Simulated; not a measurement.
Method: DFT PBE, scalar-relativistic, plane waves, PAW. Settings: cutoff 420 eV, Γ-centred meshes spaced at most about 0.3 Å⁻¹ (2π included), Gaussian smearing. No spin polarisation.

Temperature and zero-point effects are left out.

Question: Which of these relaxed structures of Lu2NF3 is the lowest in energy?
1.

```xyz
12
Lattice="5.9808 0.0000 0.0000 0.0000 3.8271 0.0000 -0.8281 0.0000 7.0035" Properties=species:S:1:pos:R:3 pbc="T T T"
Lu    4.3747    0.9568    0.9614
Lu    0.7780    2.8703    6.0421
Lu    3.8215    2.8703    3.9284
Lu    1.3312    0.9568    3.0751
N     1.6582    2.8703    4.1170
N     3.4945    0.9568    2.8865
F     0.7107    0.9568    0.8273
F    -0.2226    0.9568    4.9636
F     4.4419    2.8703    6.1761
F     5.3753    2.8703    2.0398
F     3.0652    2.8703    0.7563
F     2.0875    0.9568    6.2471
```

2.

```xyz
12
Lattice="5.4844 0.0000 0.0000 0.0000 5.4844 0.0000 0.0000 0.0000 5.4844" Properties=species:S:1:pos:R:3 pbc="T T T"
Lu    4.3102    1.1742    2.7422
Lu    1.1742    4.3102    2.7422
Lu    1.1742    1.1742    0.0000
Lu    4.3102    4.3102    0.0000
N     0.0000    0.0000    4.1133
N     0.0000    0.0000    1.3711
F     0.0000    2.7422    4.1133
F     2.7422    0.0000    4.1133
F     2.7422    0.0000    1.3711
F     0.0000    2.7422    1.3711
F     2.7422    2.7422    4.1133
F     2.7422    2.7422    1.3711
```

Answer: 2. The other, cell 1, lies 25 meV/atom higher. Forms: cell 2 P4_2/mcm; cell 1 P2_1/m. Counting F or N atoms around Lu (for each partner element, those within 1.25 times its shortest distance or 1.15 times the sum of covalent radii, where it is the nearest in units of that sum or under 1.3; a plus sign parts groups by distance over the sum of covalent radii; a slash parts the counts of unlike sites): cell 2 has Lu 2+6; cell 1 has Lu 5+2/7+2. Both come from invented guesses. The lowest form computed isn't among them: it has space group P2_1 (No. 4), 14.3 Å³/atom and lies 11 meV/atom below the best shown.

Cells relaxed within their symmetry can be saddle points. Some candidate types were left out of the draw beforehand, so a known form may be missing.
